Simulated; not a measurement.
These are results of DFT PBE, scalar-relativistic, plane waves, PAW, not measurements. Settings: cutoff 420 eV, Γ-centred meshes spaced at most about 0.3 Å⁻¹, and about 0.25 Å⁻¹ or finer for metals (2π included), Gaussian smearing. Spin is collinear in cells that carry moments; the others ran without spin or lost their moments.

All energies are static (0 K, no zero-point motion).

Two relaxed structures of Al3VF:

1. (no moments)

```
CELL_PARAMETERS angstrom
4.17678 0.00000 0.00000
0.00000 4.17678 0.00000
0.00000 0.00000 4.17678
ATOMIC_POSITIONS crystal
Al 0.50000 0.50000 0.00000
Al 0.00000 0.50000 0.50000
Al 0.50000 0.00000 0.50000
V 0.00000 0.00000 0.00000
F 0.50000 0.50000 0.50000
```

2. (parallel moments up to 2.4 μB)

```
CELL_PARAMETERS angstrom
4.96921 0.00000 0.00000
0.00000 4.96921 0.00000
0.00000 0.00000 4.96921
ATOMIC_POSITIONS crystal
Al 0.50000 0.00000 0.00000
Al 0.00000 0.50000 0.00000
Al 0.00000 0.00000 0.50000
V 0.00000 0.00000 0.00000
F 0.50000 0.50000 0.50000
```

Question: Which placement of the atoms is lower in energy, and by how much?

Answer: Cell 1 is lower, by 0.61 eV/atom. The two share one framework of sites and differ in which element sits where. Cell 1 has the antiperovskite type, space group Pm-3m (No. 221), 14.6 Å³/atom and no gap on its mesh; cell 2 has the antiperovskite type, space group Pm-3m (No. 221), 24.5 Å³/atom and no gap. Counting Al or V atoms around F (for each partner element, those within 1.25 times its shortest distance or 1.15 times the sum of covalent radii, where it is the nearest in units of that sum or under 1.3; the shortest distance is added where it is long for a bond), cell 1 has F 6 and cell 2 has F 12 from 3.5 Å. Their magnetic states differ too. The denser one is the lower, and pressure would at first widen the difference. In cell 1, Al has 2 F at 2.09 Å, 4 V at 2.95 Å and 8 Al at 2.95 Å; V has 12 Al at 2.95 Å; F is surrounded by 6 Al at 2.09 Å. In cell 2, Al is surrounded by 2 V at 2.48 Å, 4 F at 3.51 Å and 8 Al at 3.51 Å; around V lie 6 Al at 2.48 Å; F is surrounded by 12 Al at 3.51 Å (long contacts). Both come from invented guesses. The lowest form computed isn't among them: it has space group Immm (No. 71), 15.3 Å³/atom and lies 85 meV/atom below the best shown.

No Hubbard U is applied to the 3d shell of V. Another magnetic order may lie lower.
